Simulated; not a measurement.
Elements on the sites of an ideal zinc blende lattice, at a guessed lattice constant:

```xyz
20
Lattice="2.3556 2.3556 4.7112 -2.3556 -2.3556 4.7112 7.0668 -4.7112 2.3556" Properties=species:S:1:pos:R:3 pbc="T T T"
N     3.5334   -3.5334    8.2446
N     5.8890   -3.5334    5.8890
N     5.8890   -3.5334   10.6002
N    -1.1778   -1.1778    5.8890
N     1.1778   -1.1778    8.2446
N     3.5334   -1.1778    5.8890
N     1.1778   -3.5334    5.8890
N     3.5334   -3.5334    3.5334
N     1.1778    1.1778    5.8890
N     1.1778   -1.1778    3.5334
Al    4.7112   -2.3556    2.3556
Al    4.7112   -4.7112    4.7112
Al    7.0668   -2.3556    4.7112
Al    2.3556    0.0000    2.3556
Al    2.3556    0.0000    7.0668
Tl    0.0000    0.0000    0.0000
Tl    2.3556   -2.3556    4.7112
Tl    4.7112    0.0000    4.7112
Tl    4.7112   -2.3556    7.0668
Tl    0.0000    0.0000    4.7112
```

Cell and atoms were relaxed without symmetry on coarser meshes and computed once more. Computed with DFT PBE, scalar-relativistic, plane waves, PAW.

Cutoff 420 eV; k points 6×6×4 on the computed 20-atom cell (Γ-centred); Gaussian smearing, width 0.02 eV; no spin polarisation.

The relaxation ran on 3×3×2 (shifted) k points with a smearing of 0.1 eV, from sites shaken by 0.02 Å.

**Question.** What does the relaxation give?

**Answer.** A volume of 13.89 Å³/atom and a gap on the mesh of 0.08 eV. It lies 0.12 eV/atom below the elements' standard states (static lattices, no corrections for gases). The atoms leave their sites by 0.22 Å (root mean square) and 0.34 Å at most, and the cell stretches by up to 0.9 % at fixed volume.

```yaml
crystal:
  lattice:
    - [2.38673, 2.38585, 4.85210]
    - [-2.38377, -2.38825, 4.85182]
    - [7.18961, -4.80781, 2.42940]
  atoms:
    - { symbol: N, position: [0.52739, 0.90087, 0.63207] }
    - { symbol: N, position: [0.44633, 0.34526, 0.80078] }
    - { symbol: N, position: [0.97105, 0.85505, 0.76931] }
    - { symbol: N, position: [0.40702, 0.90380, 0.00443] }
    - { symbol: N, position: [0.75584, 0.85015, 0.19584] }
    - { symbol: N, position: [0.70518, 0.39082, 0.36913] }
    - { symbol: N, position: [0.20961, 0.90818, 0.40300] }
    - { symbol: N, position: [0.08663, 0.34132, 0.63029] }
    - { symbol: N, position: [0.90546, 0.40723, 0.99495] }
    - { symbol: N, position: [0.24694, 0.35003, 0.20189] }
    - { symbol: Al, position: [0.19624, 0.99792, 0.60653] }
    - { symbol: Al, position: [0.10107, 0.49814, 0.79869] }
    - { symbol: Al, position: [0.59749, 0.99876, 0.80304] }
    - { symbol: Al, position: [0.40292, 0.00229, 0.20197] }
    - { symbol: Al, position: [0.90760, 0.50197, 0.18902] }
    - { symbol: Tl, position: [0.00802, 0.00125, 0.98793] }
    - { symbol: Tl, position: [0.29207, 0.50131, 0.40554] }
    - { symbol: Tl, position: [0.80051, 0.99475, 0.40366] }
    - { symbol: Tl, position: [0.69798, 0.49788, 0.60244] }
    - { symbol: Tl, position: [0.50115, 0.50023, 0.00042] }
```

Spin-orbit coupling is left out, which matters for the bands of heavy elements.

Cost: 2 runs of about 2.1 core-minutes in all (earlier runs that led there not counted), on AMD EPYC 9R45 (Zen 5) (shared hosts).